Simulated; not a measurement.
**ThGe2Pd2: Hubbard U by linear response, PBE +U (Th: self-consistent) (computed with an electronic-structure code, plane waves, PAW)**

Command:

```bash
dft run input.yaml --threads 8 --pin off --max-ram 12288MiB --backend cpu --events-out ev --progress --plain --runs-dir out
```

Input file:

```yaml
crystal:
  lattice:
    - [-2.1458601907, 2.1458601907, 5.0597311998]
    - [2.1458601907, -2.1458601907, 5.0597311998]
    - [2.1458601907, 2.1458601907, -5.0597311998]
  atoms:
    - { symbol: Th, position: [0.0, 0.0, 0.0] }
    - { symbol: Pd, position: [0.75, 0.25, 0.5] }
    - { symbol: Pd, position: [0.25, 0.75, 0.5] }
    - { symbol: Ge, position: [0.3793300489, 0.3793300489, 0.0] }
    - { symbol: Ge, position: [0.6206699511, 0.6206699511, 0.0] }
basis:
  ecutwfc: 420
  ecutrho_ratio: 4
kpoints:
  mp_grid: { grid: [8, 8, 8] }
hamiltonian:
  xc: pbe
  hubbard:
    sites: [{ species: Th, l: f, u_eff: self-consistent }]
    lr: { qmesh: [2, 2, 2], max_cycles: 8 }
scf:
  occupations: { method: gaussian, width: 0.05 }
output:
  forces: true
  stress: true
  eigenvalues: true
  populations: true
  hubbard: { sites: [{ species: Th, l: f }] }
  dos: { projected: true, de: 0.02 }
  write_density: true
  write_potential: true
  elf: true
  volumetric_format: npy
```

Problem. What does this run give?

Solution. Hubbard U for Th (atom 1) = 1.86 eV from χ0 = -0.171 and χ = -0.13 eV⁻¹; gap on the mesh zero (metallic on this mesh); pressure 5.0 GPa.

Output (shortened):

```
Th: projections on atomic orbitals take those of the free atom [Xe 4f14 5d10] 5f0 6s2 6p6 6d2 7s2, of charge +0.00 (hamiltonian.pseudopotentials.projection_atoms); the dataset's partial waves leave at most 9.8e-5 of an orbital's norm unspanned inside its sphere
Pd: projections on atomic orbitals take those of the free atom [Ar 3d10] 4s2 4p6 4d10, of charge +0.00 (hamiltonian.pseudopotentials.projection_atoms); the dataset's partial waves leave at most 1.0e-5 of an orbital's norm unspanned inside its sphere
[…]
LR-U cycle 1: input U_eff = [0.000] eV
LR-U cycle 1: largest |computed − input| of the U and V asked for = 2.1192 eV
LR-U cycle 2: input U_eff = [2.119] eV
LR-U cycle 2: largest |computed − input| of the U and V asked for = 0.2934 eV
LR-U cycle 3: input U_eff = [1.826] eV
LR-U cycle 3: largest |computed − input| of the U and V asked for = 0.0386 eV
LR-U cycle 4: input U_eff = [1.864] eV
LR-U cycle 4: largest |computed − input| of the U and V asked for = 0.0051 eV
LR-U result after 4 cycle(s), on the 2×2×2 q mesh at shift [0, 0, 0]:
[…]
Internal energy: -35772.931163 eV  (E = F + TS)
E sigma→0 (E₀):  -35772.932083 eV
Entropy (-TS):   -0.001839 eV (-0.368 meV/atom)
Fermi energy:    16.637085 eV
--- Forces (eV/Å), atoms counted from 1 ---
  atom   1  Th    -0.00000000     0.00000000     0.00000000
  atom   2  Pd     0.00000000     0.00000000     0.00000000
  atom   3  Pd    -0.00000000     0.00000000    -0.00000000
  atom   4  Ge     0.00000000    -0.00000000    -0.08055530
  atom   5  Ge    -0.00000000     0.00000000     0.08055530
--- Stress (GPa, compression-positive) ---
        4.837673      -0.000000       0.000000
       -0.000000       4.837673      -0.000000
        0.000000      -0.000000       5.357696
  P = ⅓ Tr σ = 5.0110 GPa (50.110 kbar)
--- Löwdin populations: 5 sites ---
  site symbol       q [e]
     0     Th     11.9230
     1     Pd     17.2533
     2     Pd     17.2533
     3     Ge     14.6153
     4     Ge     14.6153
  spilling = 0.004472 (of n_electrons = 76.000000)
--- Occupation matrices: 1 shell (run DFT+U table (all-electron-ortho-atomic); ε = 1.63e-3) ---
  Th0 f_5F: site group D4h (4/mmm)
  Th0 f_5F -      Tr n = 0.1886  λ = 0.018 0.018 0.023 0.025 0.032 0.032 0.039  [2× x(x2-3y2) 0.40 Eu(1.00) | z3 1.00 A2u(1.00) | xyz 1.00 B1u(1.00) | 2× xz2 0.40 Eu(1.00) | z(x2-y2) 1.00 B2u(1.00)]
  Tr n, λ and their labels are of the run-group-symmetrised matrices; stabiliser: 32 of 32 elements of G0×{1,Θ} (closed), max defect 1.5e-16 at τ = 3.5e-4
```

Time: 4.2 min on 8 threads of Arm Neoverse V1, with other jobs on the host, peak memory 1.7 GiB.

Caveats: U wasn't tested against a finer q mesh; a shell that carries U holds about half an electron or less, so its U is sensitive to the projectors and mainly moves empty levels; filled bands differ between k-points; spin–orbit coupling is left out; stress loosely converged; the cell was built from a structure type's sites at the measured volume.
